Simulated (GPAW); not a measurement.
# Settings that the conductance of a C4 chain between two Sb chains needs

How do the numerical settings move the conductance of a C4 chain between two Sb chains?

Program: GPAW 26.7.0. Level of theory: GPAW LCAO, PAW setups; Landauer transmission from Green's functions with principal layers (ASE), zero bias. Results are calculated unless marked as measured.

## Step 1: Set-up

The cell holds 12 atoms: 8 Sb and 4 C. Cell: a = 9.000 Å, b = 9.000 Å, c = 26.990 Å, α = 90.0°, β = 90.0°, γ = 90.0°. Regions: left lead, 4 atoms (4 Sb); channel, 4 atoms (4 C); right lead, 4 atoms (4 Sb). Vacuum lies along a and b. The structure is stacked along c, and the current runs across the ab planes.

## Step 2: The reference run

All settings start at ordinary values; they are then varied in turn, with meshes following the cell where its length changes.

Input file run.py:

```python
import json
import numpy as np
from ase import Atoms
from ase.transport.calculators import TransportCalculator
from gpaw import GPAW, FermiDirac
from gpaw.lcao.tools import get_lcao_hamiltonian
from scipy.linalg import eigh

# The junction with lead layers at both ends, along the third cell vector
device = Atoms(
    ['Sb', 'Sb', 'Sb', 'Sb', 'C', 'C', 'C', 'C', 'Sb', 'Sb', 'Sb', 'Sb'],
    positions=[
        [4.50000, 4.50000, 1.37500],
        [4.50000, 4.50000, 4.12500],
        [4.50000, 4.50000, 6.87500],
        [4.50000, 4.50000, 9.62500],
        [4.50000, 4.50000, 11.59500],
        [4.50000, 4.50000, 12.82500],
        [4.50000, 4.50000, 14.16500],
        [4.50000, 4.50000, 15.39500],
        [4.50000, 4.50000, 17.36500],
        [4.50000, 4.50000, 20.11500],
        [4.50000, 4.50000, 22.86500],
        [4.50000, 4.50000, 25.61500]],
    cell=[[9.0, 0.0, 0.0], [0.0, 9.0, 0.0], [0.0, 0.0, 26.99]],
    pbc=True)

# One principal layer of the lead: the first 2 atoms of the device
lead = Atoms(
    ['Sb', 'Sb'],
    positions=[
        [4.50000, 4.50000, 1.37500],
        [4.50000, 4.50000, 4.12500]],
    cell=[[9.0, 0.0, 0.0], [0.0, 9.0, 0.0], [0.0, 0.0, 5.5]],
    pbc=True)

settings = dict(mode='lcao', basis='szp(dzp)', xc='PBE', h=0.2,
                occupations=FermiDirac(0.1), maxiter=250,
                mixer=dict(beta=0.1, nmaxold=8, weight=100.0),
                convergence=dict(density=0.0001))
energies = np.arange(-2, 2 + 1e-9, 0.05)
eta = 0.0001
n1, n2 = 1, 1
# k and -k transmit alike, so half of the mesh across the current serves
mesh = [(i, j) for i in range(n1) for j in range(n2) if (i, j) <= (-i % n1, -j % n2)]
weights = np.array([1 if (i, j) == (-i % n1, -j % n2) else 2 for i, j in mesh]) / (n1 * n2)

# [... helper functions left out ...]
fermi_lead = ground_state(lead, (1, 1, 20), 'lead.txt')
fermi_device = ground_state(device, (1, 1, 3), 'device.txt')
# [... loop over the mesh left out, but for ...]
        # Shift the lead onto the potential of the device's first layer
        shift = ((H[:, 0, 0] - H0[:, 0, 0]) / S0[0, 0]).real.mean()
# [...]
kT = 8.617333e-5 * 200
bias = [0.1, 0.2, 0.5, 1.0, 1.5, 2.0]
# [... integrals and printing left out ...]
```

Run with:

```
OMP_NUM_THREADS=1 OPENBLAS_NUM_THREADS=2 python run.py
```

What it wrote:

```text
basis functions: device 148, principal layer 28
Fermi level: lead -3.3263 eV, device -3.7223 eV; lead shifted by -0.0702 eV
largest coupling past the next layer 7.83e-05 eV, largest misfit of the first layer 0.090 eV
  E-E_F (eV)   T (one spin)  channels
    -2.000    4.2705e-04    1.0000
    -1.950    4.2769e-04    1.0000
    -1.900    4.2842e-04    1.0000
    -1.850    4.2926e-04    1.0000
    -1.800    4.3020e-04    1.0000
    -1.750    4.3124e-04    1.0000
    -1.700    4.3239e-04    1.0000
    -1.650    4.0603e-03    3.0000
    -1.600    3.1675e-02    3.0000
    -1.550    9.2087e-02    3.0000
    -1.500    1.9788e-01    3.0000
    -1.450    3.4289e-01    3.0000
    -1.400    4.9719e-01    3.0000
    -1.350    6.2843e-01    3.0000
    -1.300    7.2301e-01    3.0000
    -1.250    7.8499e-01    3.0000
[...]
1.650    7.9457e-01    3.0000
     1.700    7.2729e-01    3.0000
     1.750    6.4399e-01    3.0000
     1.800    5.3335e-01    3.0000
     1.850    3.7357e-01    3.0000
     1.900    1.1685e-01    3.0000
     1.950    7.8700e-04    1.0000
     2.000    7.9472e-04    1.0000
conductance at 200 K: 1.7197 G0 a cell; thermopower -0.64 uV/K
current from the zero-bias T(E) at 0.1 V: 13.321 uA
current from the zero-bias T(E) at 0.2 V: 26.622 uA
current from the zero-bias T(E) at 0.5 V: 66.202 uA
current from the zero-bias T(E) at 1.0 V: 129.68 uA
current from the zero-bias T(E) at 1.5 V: 187.25 uA
current from the zero-bias T(E) at 2.0 V: 236.84 uA
```

The job ended after 29 s (2 threads of Intel Xeon 6975P-C (Granite Rapids), shared host; peak memory 0.84 GiB).

This step gave:

| Quantity | Value |
| --- | --- |
| conductance | 1.720 G₀ |
| largest coupling past the next principal layer | 7.83e-5 eV |
| largest misfit of the first principal layer | 0.08956 eV |
| shift that aligns the lead | -0.07016 eV |
| basis functions of the junction | 148 |
| basis functions of a principal layer | 28 |
| transmission at the Fermi level (one spin) | 1.720 |
| open channels of the lead at the Fermi level (one spin) | 3 |

One spin. Transmission, zone mean against energy, zero at the Fermi level:

energy (eV), transmission, zone mean and a bar:
```
   -2.000       0.00 
   -1.800       0.00 
   -1.600       0.03 #
   -1.400       0.50 #########
   -1.200       0.83 ##############
   -1.000       0.94 ################
   -0.800       1.11 ###################
   -0.600       1.34 #######################
   -0.400       1.53 ##########################
   -0.200       1.65 ############################
    0.000       1.72 ##############################
    0.200       1.75 ##############################
    0.250       1.75 ##############################
    0.400       1.74 ##############################
    0.600       1.68 #############################
    0.800       1.57 ###########################
    1.000       1.42 ########################
    1.200       1.23 #####################
    1.400       1.05 ##################
    1.600       0.85 ###############
    1.800       0.53 #########
    2.000       0.00
```

Crossings of the lead's bands, unfolded to its shortest repeat. The open channels, zone mean by energy, zero at the Fermi level:

```
energy (eV)  open channels, zone mean
      -2.00                         1
      -1.85                         1
      -1.70                         1
      -1.60                         3
      -1.45                         3
      -1.30                         3
      -1.15                         3
      -1.05                         3
      -0.90                         3
      -0.75                         3
      -0.60                         3
      -0.50                         3
      -0.35                         3
      -0.20                         3
      -0.05                         3
       0.00                         3
       0.05                         3
       0.20                         3
       0.35                         3
       0.50                         3
       0.60                         3
       0.75                         3
       0.90                         3
       1.05                         3
       1.15                         3
       1.30                         3
       1.45                         3
       1.60                         3
       1.70                         3
       1.85                         3
       2.00                         1
```

Not self-consistent under bias; the bias window is split evenly. Table of current through one cell, from the zero-bias transmission by bias:

```
bias (V)  current through one cell, from the zero-bias transmission (μA)
   0.100                                                            13.3
   0.200                                                            26.6
   0.500                                                            66.2
   1.000                                                             130
   1.500                                                             187
   2.000                                                             237
```

Couplings past the next layer reach 7.8e-5 eV, small enough to drop; the matrix elements of the cell's first layer differ from the bulk lead's by up to 0.090 eV. That layer keeps its own values in the calculation, and only beyond it is the lead taken as perfect. The Fermi levels of lead and junction count from different zeros of potential, one for each periodic cell; with both set to zero, the small remaining shift is what aligns them. By hand: G = 1.720 × 77.48 μS = 133 μS, a resistance of 7.50 kΩ; at 0.1 V a linear junction would pass 13.3 μA, and the integral over the bias window gives 13.3 μA.

## Step 3: Varying the grid spacing

The real-space grid carries density and potential; a coarse one breaks translation symmetry along the lead and scatters electrons that should pass.

Changes to run.py since step 2:

```diff
@@ -36,3 +36,3 @@
 
-settings = dict(mode='lcao', basis='szp(dzp)', xc='PBE', h=0.2,
+settings = dict(mode='lcao', basis='szp(dzp)', xc='PBE', h=0.3,
                 occupations=FermiDirac(0.1), maxiter=250,
```

What it wrote:

```text
basis functions: device 148, principal layer 28
Fermi level: lead -3.3295 eV, device -3.7257 eV; lead shifted by -0.0692 eV
largest coupling past the next layer 7.86e-05 eV, largest misfit of the first layer 0.094 eV
  E-E_F (eV)   T (one spin)  channels
    -2.000    3.9737e-04    1.0000
    -1.950    3.9779e-04    1.0000
    -1.900    3.9831e-04    1.0000
    -1.850    3.9892e-04    1.0000
    -1.800    3.9963e-04    1.0000
    -1.750    4.0043e-04    1.0000
    -1.700    4.0133e-04    1.0000
    -1.650    3.7263e-03    3.0000
    -1.600    3.1243e-02    3.0000
    -1.550    9.1330e-02    3.0000
    -1.500    1.9631e-01    3.0000
    -1.450    3.4000e-01    3.0000
    -1.400    4.9306e-01    3.0000
    -1.350    6.2373e-01    3.0000
    -1.300    7.1846e-01    3.0000
    -1.250    7.8107e-01    3.0000
[...]
1.650    7.9725e-01    3.0000
     1.700    7.2936e-01    3.0000
     1.750    6.4551e-01    3.0000
     1.800    5.3464e-01    3.0000
     1.850    3.7566e-01    3.0000
     1.900    1.2301e-01    3.0000
     1.950    7.1721e-04    1.0000
     2.000    7.2370e-04    1.0000
conductance at 200 K: 1.7211 G0 a cell; thermopower -0.6447 uV/K
current from the zero-bias T(E) at 0.1 V: 13.331 uA
current from the zero-bias T(E) at 0.2 V: 26.643 uA
current from the zero-bias T(E) at 0.5 V: 66.252 uA
current from the zero-bias T(E) at 1.0 V: 129.77 uA
current from the zero-bias T(E) at 1.5 V: 187.36 uA
current from the zero-bias T(E) at 2.0 V: 236.98 uA
```

It took 11 s on 2 threads; peak memory 0.33 GiB.

This step gave:

| Quantity | Value |
| --- | --- |
| conductance | 1.721 G₀ |
| largest coupling past the next principal layer | 7.86e-5 eV |
| largest misfit of the first principal layer | 0.09388 eV |
| shift that aligns the lead | -0.06919 eV |
| transmission at the Fermi level (one spin) | 1.722 |

One spin. Transmission, zone mean against energy, zero at the Fermi level:

```
energy (eV)  transmission, zone mean
     -2.000                   4.0e-4
     -1.800                   4.0e-4
     -1.600                   0.0312
     -1.400                    0.493
     -1.200                    0.822
     -1.000                    0.936
     -0.800                     1.11
     -0.600                     1.34
     -0.400                     1.53
     -0.200                     1.65
      0.000                     1.72
      0.200                     1.75
      0.250                     1.75
      0.400                     1.74
      0.600                     1.68
      0.800                     1.58
      1.000                     1.42
      1.200                     1.24
      1.400                     1.05
      1.600                    0.856
      1.800                    0.535
      2.000                   7.2e-4
```

Crossings of the lead's bands, unfolded to its shortest repeat. Table of open channels, zone mean by energy, zero at the Fermi level:

```
energy (eV)  open channels, zone mean
      -2.00                         1
      -1.90                         1
      -1.80                         1
      -1.70                         1
      -1.55                         3
      -1.45                         3
      -1.35                         3
      -1.25                         3
      -1.15                         3
      -1.05                         3
      -0.90                         3
      -0.80                         3
      -0.70                         3
      -0.60                         3
      -0.50                         3
      -0.40                         3
      -0.25                         3
      -0.15                         3
      -0.05                         3
       0.00                         3
       0.05                         3
       0.15                         3
       0.25                         3
       0.40                         3
       0.50                         3
       0.60                         3
       0.70                         3
       0.80                         3
       0.90                         3
       1.05                         3
       1.15                         3
       1.25                         3
       1.35                         3
       1.45                         3
       1.55                         3
       1.70                         3
       1.80                         3
       1.90                         3
       2.00                         1
```

Not self-consistent under bias; the bias window is split evenly. The current through one cell, from the zero-bias transmission by bias:

```
bias (V)  current through one cell, from the zero-bias transmission (μA)
   0.100                                                            13.3
   0.200                                                            26.6
   0.500                                                            66.3
   1.000                                                             130
   1.500                                                             187
   2.000                                                             237
```

The conductance equals that of the base run to 0.2 %.

## Step 4: Grid spacing: h = 0.26

Changes to run.py since step 3:

```diff
@@ -36,3 +36,3 @@
 
-settings = dict(mode='lcao', basis='szp(dzp)', xc='PBE', h=0.3,
+settings = dict(mode='lcao', basis='szp(dzp)', xc='PBE', h=0.26,
                 occupations=FermiDirac(0.1), maxiter=250,
```

What it wrote:

```text
basis functions: device 148, principal layer 28
Fermi level: lead -3.3265 eV, device -3.7203 eV; lead shifted by -0.0703 eV
largest coupling past the next layer 7.86e-05 eV, largest misfit of the first layer 0.089 eV
  E-E_F (eV)   T (one spin)  channels
    -2.000    4.3638e-04    1.0000
    -1.950    4.3698e-04    1.0000
    -1.900    4.3769e-04    1.0000
    -1.850    4.3850e-04    1.0000
    -1.800    4.3941e-04    1.0000
    -1.750    4.4042e-04    1.0000
    -1.700    4.4154e-04    1.0000
    -1.650    4.1119e-03    3.0000
    -1.600    3.1775e-02    3.0000
    -1.550    9.2409e-02    3.0000
    -1.500    1.9876e-01    3.0000
    -1.450    3.4464e-01    3.0000
    -1.400    4.9979e-01    3.0000
    -1.350    6.3157e-01    3.0000
    -1.300    7.2631e-01    3.0000
    -1.250    7.8821e-01    3.0000
[...]
1.650    7.9343e-01    3.0000
     1.700    7.2639e-01    3.0000
     1.750    6.4340e-01    3.0000
     1.800    5.3310e-01    3.0000
     1.850    3.7360e-01    3.0000
     1.900    1.1664e-01    3.0000
     1.950    7.9531e-04    1.0000
     2.000    8.0281e-04    1.0000
conductance at 200 K: 1.7207 G0 a cell; thermopower -0.633 uV/K
current from the zero-bias T(E) at 0.1 V: 13.328 uA
current from the zero-bias T(E) at 0.2 V: 26.637 uA
current from the zero-bias T(E) at 0.5 V: 66.244 uA
current from the zero-bias T(E) at 1.0 V: 129.78 uA
current from the zero-bias T(E) at 1.5 V: 187.41 uA
current from the zero-bias T(E) at 2.0 V: 237.05 uA
```

Wall time 16 s (2 threads); peak memory 0.51 GiB.

Numbers from this step:

```
largest misfit of the first principal layer : 0.08854 eV
shift that aligns the lead                  : -0.07028 eV
transmission at the Fermi level (one spin)  : 1.721
```

One spin. Transmission, zone mean against energy, zero at the Fermi level:

energy (eV), transmission, zone mean and a bar:
```
    -2.00       0.00 
    -1.90       0.00 
    -1.80       0.00 
    -1.70       0.00 
    -1.55       0.09 ##
    -1.45       0.34 ######
    -1.35       0.63 ###########
    -1.25       0.79 ##############
    -1.15       0.86 ###############
    -1.05       0.91 ################
    -0.90       1.02 #################
    -0.80       1.12 ###################
    -0.70       1.23 #####################
    -0.60       1.34 #######################
    -0.50       1.44 #########################
    -0.40       1.53 ##########################
    -0.25       1.63 ############################
    -0.15       1.68 #############################
    -0.05       1.71 #############################
     0.00       1.72 ##############################
     0.05       1.73 ##############################
     0.15       1.74 ##############################
     0.25       1.75 ##############################
     0.40       1.74 ##############################
     0.50       1.71 #############################
     0.60       1.68 #############################
     0.70       1.63 ############################
     0.80       1.57 ###########################
     0.90       1.50 ##########################
     1.05       1.37 ########################
     1.15       1.28 ######################
     1.25       1.19 ####################
     1.35       1.09 ###################
     1.45       1.00 #################
     1.55       0.90 ###############
     1.70       0.73 ############
     1.80       0.53 #########
     1.90       0.12 ##
     2.00       0.00
```

Crossings of the lead's bands, unfolded to its shortest repeat. Open channels, zone mean against energy, zero at the Fermi level:

(Unchanged from step 2.)

Not self-consistent under bias; the bias window is split evenly. Table of current through one cell, from the zero-bias transmission by bias:

```
bias (V)  current through one cell, from the zero-bias transmission (μA)
   0.100                                                            13.3
   0.200                                                            26.6
   0.500                                                            66.2
   1.000                                                             130
   1.500                                                             187
   2.000                                                             237
```

The conductance equals that of the base run to 0.2 %.

## Step 5: Varying the grid spacing

Changes to run.py since step 4:

```diff
@@ -36,3 +36,3 @@
 
-settings = dict(mode='lcao', basis='szp(dzp)', xc='PBE', h=0.26,
+settings = dict(mode='lcao', basis='szp(dzp)', xc='PBE', h=0.22,
                 occupations=FermiDirac(0.1), maxiter=250,
```

What it wrote:

```text
basis functions: device 148, principal layer 28
Fermi level: lead -3.3264 eV, device -3.7218 eV; lead shifted by -0.0702 eV
largest coupling past the next layer 7.84e-05 eV, largest misfit of the first layer 0.089 eV
  E-E_F (eV)   T (one spin)  channels
    -2.000    4.3119e-04    1.0000
    -1.950    4.3182e-04    1.0000
    -1.900    4.3256e-04    1.0000
[...]
1.950    7.9235e-04    1.0000
     2.000    8.0000e-04    1.0000
conductance at 200 K: 1.72 G0 a cell; thermopower -0.6382 uV/K
current from the zero-bias T(E) at 0.1 V: 13.323 uA
current from the zero-bias T(E) at 0.2 V: 26.627 uA
current from the zero-bias T(E) at 0.5 V: 66.215 uA
current from the zero-bias T(E) at 1.0 V: 129.71 uA
current from the zero-bias T(E) at 1.5 V: 187.3 uA
current from the zero-bias T(E) at 2.0 V: 236.9 uA
```

Wall time 20 s (2 threads); peak memory 0.68 GiB.

One spin. The transmission, zone mean by energy, zero at the Fermi level:

```
energy (eV)  transmission, zone mean
      -2.00                   4.3e-4
      -1.90                   4.3e-4
      -1.80                   4.3e-4
      -1.70                   4.4e-4
      -1.55                   0.0922
      -1.45                    0.343
      -1.35                    0.629
      -1.25                    0.786
      -1.15                    0.855
      -1.05                    0.907
      -0.90                     1.02
      -0.80                     1.11
      -0.70                     1.22
      -0.60                     1.34
      -0.50                     1.44
      -0.40                     1.53
      -0.25                     1.63
      -0.15                     1.67
      -0.05                     1.71
       0.00                     1.72
       0.05                     1.73
       0.15                     1.74
       0.25                     1.75
       0.40                     1.74
       0.50                     1.71
       0.60                     1.68
       0.70                     1.63
       0.80                     1.57
       0.90                     1.50
       1.05                     1.37
       1.15                     1.28
       1.25                     1.19
       1.35                     1.09
       1.45                    1.000
       1.55                    0.904
       1.70                    0.727
       1.80                    0.533
       1.90                    0.116
       2.00                   8.0e-4
```

The conductance equals that of the base run to 0.2 %.

(Continued in part 2 of 5.)

[Logs are printed without paths, hosts, clocks, repeated set-up lines and the standing remarks that a program may print on its own settings, such as how far it seeks lower states.]

[Hosts, paths, dates, database ids (printed as entryN), source tags and the programs' standing remarks are cut or masked in the printed files.]
